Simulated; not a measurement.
Method: DFT PBE, scalar-relativistic, plane waves, PAW. All cells share a 420 eV cutoff and Γ-centred k meshes spaced at most about 0.3 Å⁻¹ (about 0.25 or finer for metals, 2π included). No spin polarisation.

All energies are static (0 K, no zero-point motion).

Question: Order these relaxed structures of Ca2TaO4 by energy, lowest first, with the energy over the lowest of them.
A.

Space group Cmce (No. 64). a = 5.518 Å, b = 11.731 Å, c = 5.877 Å, α = 90.00°, β = 90.00°, γ = 90.00°
| atom | site | symmetry | x | y | z |
| --- | --- | --- | --- | --- | --- |
| Ca | 8f | m.. | 0.5000 | 0.8520 | 0.0245 |
| Ta | 4a | 2/m.. | 0.5000 | 0.0000 | 0.5000 |
| O | 8e | .2. | 0.7500 | 0.5266 | 0.2500 |
| O | 8f | m.. | 0.5000 | 0.6691 | 0.9199 |

B.

Space group Pbam (No. 55). a = 5.784 Å, b = 9.813 Å, c = 3.200 Å, α = 90.00°, β = 90.00°, γ = 90.00°
```csv
atom,site,symmetry,x,y,z
Ca,4h,..m,0.9266,0.6766,0.5000
Ta,2a,..2/m,0.5000,0.5000,0.0000
O,4g,..m,0.3747,0.3102,0.0000
O,4h,..m,0.2656,0.5475,0.5000
```

C.

Space group I4/mmm (No. 139). a = 4.010 Å, b = 4.010 Å, c = 12.001 Å, α = 90.00°, β = 90.00°, γ = 90.00°
```csv
atom,site,symmetry,x,y,z
Ca,4e,4mm,0.0000,0.0000,0.3532
Ta,2a,4/mmm,0.0000,0.0000,0.0000
O,4e,4mm,0.0000,0.0000,0.1699
O,4c,mmm.,0.0000,0.5000,0.0000
```

D.

Space group Fd-3m:1 (No. 227). a = 9.428 Å, b = 9.428 Å, c = 9.428 Å, α = 90.00°, β = 90.00°, γ = 90.00°
```csv
atom,site,symmetry,x,y,z
Ca,16d,.-3m,0.1250,0.8750,0.3750
Ta,8a,-43m,0.2500,0.2500,0.2500
O,32e,.3m,0.1339,0.1339,0.3661
```

Answer: B (0 meV/atom), A (14 meV/atom), C (49 meV/atom), D (113 meV/atom). Counting O atoms around Ca and Ta (those within 1.25 times the shortest such distance or 1.15 times the sum of covalent radii; a plus sign parts nearer from farther groups): B has Ca 6+1, Ta 6; A has Ca 2+2+4, Ta 6; C has Ca 1+4, Ta 6; D has Ca 6, Ta 4. All come from invented guesses.

The k mesh leaves some 4 meV/atom of noise in the energy of each metallic cell. These runs have no spin–orbit coupling, which can matter for Ta. In I4/mmm an odd number of electrons in the primitive cell allows no gap without spin; a larger cell or a magnetic state could open one. A magnetic state wasn't ruled out in cells without spin, among them I4/mmm. Cells relaxed within their symmetry can be saddle points. Some structure types and database cells were kept out of the candidates from the start, so a known form may be missing.
